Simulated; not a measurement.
# Hf16N15: the cost of one run

Program: an electronic-structure code. Level of theory: DFT PBE, scalar-relativistic, plane waves, PAW. These are calculated values, not measurements.

## 1. The system as given

Symmetry: Im-3m, No. 229, cubic system. Conventional cell: a = 9.060 Å, b = 9.060 Å, c = 9.060 Å, α = 90.00°, β = 90.00°, γ = 90.00°. Around Hf (site symmetry -3m) lie 6 N at 2.26 to 2.27 Å. Hf (site symmetry -4m2) is surrounded by 6 N at 2.26 to 2.27 Å. Hf (site symmetry 4mm) has 5 N at 2.26 to 2.27 Å as nearest neighbours. N (site symmetry mm2) has 6 Hf at 2.27 Å as nearest neighbours. N (site symmetry 4/mmm) is surrounded by 6 Hf at 2.26 to 2.27 Å.

Coordinates:

```
CELL_PARAMETERS angstrom
-4.53000 4.53000 4.53000
4.53000 -4.53000 4.53000
4.53000 4.53000 -4.53000
ATOMIC_POSITIONS crystal
Hf 0.00000 0.25000 0.75000
Hf 0.00000 0.50000 0.50000
Hf 0.00000 0.75000 0.25000
Hf 0.25000 0.00000 0.75000
Hf 0.00000 0.00000 0.00000
Hf 0.25000 0.25000 0.50000
Hf 0.25000 0.50000 0.25000
Hf 0.50000 0.75000 0.75000
Hf 0.25000 0.75000 0.00000
Hf 0.50000 0.00000 0.50000
Hf 0.50000 0.25000 0.25000
Hf 0.75000 0.50000 0.75000
Hf 0.50000 0.50000 0.00000
Hf 0.75000 0.75000 0.50000
Hf 0.75000 0.00000 0.25000
Hf 0.75000 0.25000 0.00000
N 0.50000 0.00000 0.00000
N 0.50000 0.25000 0.75000
N 0.75000 0.50000 0.25000
N 0.50000 0.50000 0.50000
N 0.75000 0.75000 0.00000
N 0.75000 0.00000 0.75000
N 0.00000 0.25000 0.25000
N 0.75000 0.25000 0.50000
N 0.00000 0.50000 0.00000
N 0.00000 0.75000 0.75000
N 0.25000 0.00000 0.25000
N 0.00000 0.00000 0.50000
N 0.25000 0.25000 0.00000
N 0.25000 0.50000 0.75000
N 0.25000 0.75000 0.50000
```

## 2. Relaxing cell and atoms: Hf16N15 defect cell, no spin

Contents of input.yaml:

```yaml
crystal:
  lattice:
    - [-4.53, 4.53, 4.53]
    - [4.53, -4.53, 4.53]
    - [4.53, 4.53, -4.53]
  atoms:
    - { symbol: Hf, position: [0.0, 0.25, 0.75] }
    - { symbol: Hf, position: [0.0, 0.5, 0.5] }
    - { symbol: Hf, position: [0.0, 0.75, 0.25] }
    - { symbol: Hf, position: [0.25, 0.0, 0.75] }
    - { symbol: Hf, position: [0.0, 0.0, 0.0] }
    - { symbol: Hf, position: [0.25, 0.25, 0.5] }
    - { symbol: Hf, position: [0.25, 0.5, 0.25] }
    - { symbol: Hf, position: [0.5, 0.75, 0.75] }
    - { symbol: Hf, position: [0.25, 0.75, 0.0] }
    - { symbol: Hf, position: [0.5, 0.0, 0.5] }
    - { symbol: Hf, position: [0.5, 0.25, 0.25] }
    - { symbol: Hf, position: [0.75, 0.5, 0.75] }
    - { symbol: Hf, position: [0.5, 0.5, 0.0] }
    - { symbol: Hf, position: [0.75, 0.75, 0.5] }
    - { symbol: Hf, position: [0.75, 0.0, 0.25] }
    - { symbol: Hf, position: [0.75, 0.25, 0.0] }
    - { symbol: "N", position: [0.5, 0.0, 0.0] }
    - { symbol: "N", position: [0.5, 0.25, 0.75] }
    - { symbol: "N", position: [0.75, 0.5, 0.25] }
    - { symbol: "N", position: [0.5, 0.5, 0.5] }
    - { symbol: "N", position: [0.75, 0.75, 0.0] }
    - { symbol: "N", position: [0.75, 1.0, 0.75] }
    - { symbol: "N", position: [0.0, 0.25, 0.25] }
    - { symbol: "N", position: [0.75, 0.25, 0.5] }
    - { symbol: "N", position: [0.0, 0.5, 0.0] }
    - { symbol: "N", position: [0.0, 0.75, 0.75] }
    - { symbol: "N", position: [0.25, 0.0, 0.25] }
    - { symbol: "N", position: [0.0, 0.0, 0.5] }
    - { symbol: "N", position: [0.25, 0.25, 0.0] }
    - { symbol: "N", position: [0.25, 0.5, 0.75] }
    - { symbol: "N", position: [0.25, 0.75, 0.5] }
scf:
  occupations: { method: gaussian, width: 0.1 }
output:
  forces: true
  stress: false
  eigenvalues: true
  write_density: true
  write_potential: true
  elf: true
  volumetric_format: npy
hamiltonian:
  xc: pbe
kpoints:
  mp_grid: { grid: [6, 6, 6] }
relax:
  f_tol: 0.01
  max_steps: 60
  cell: { stress_tol: 0.05 }
```

On the command line:

```console
> dft run input.yaml --threads 4 --pin off --max-ram 10240MiB --backend cpu --events-out ev --progress --plain --runs-dir out
```

What time and memory should one allow on 4 threads of Intel Xeon Platinum 8375C at 2.90GHz (Ice Lake), shared host?

About 3.9 min, with a peak of 3 GiB.
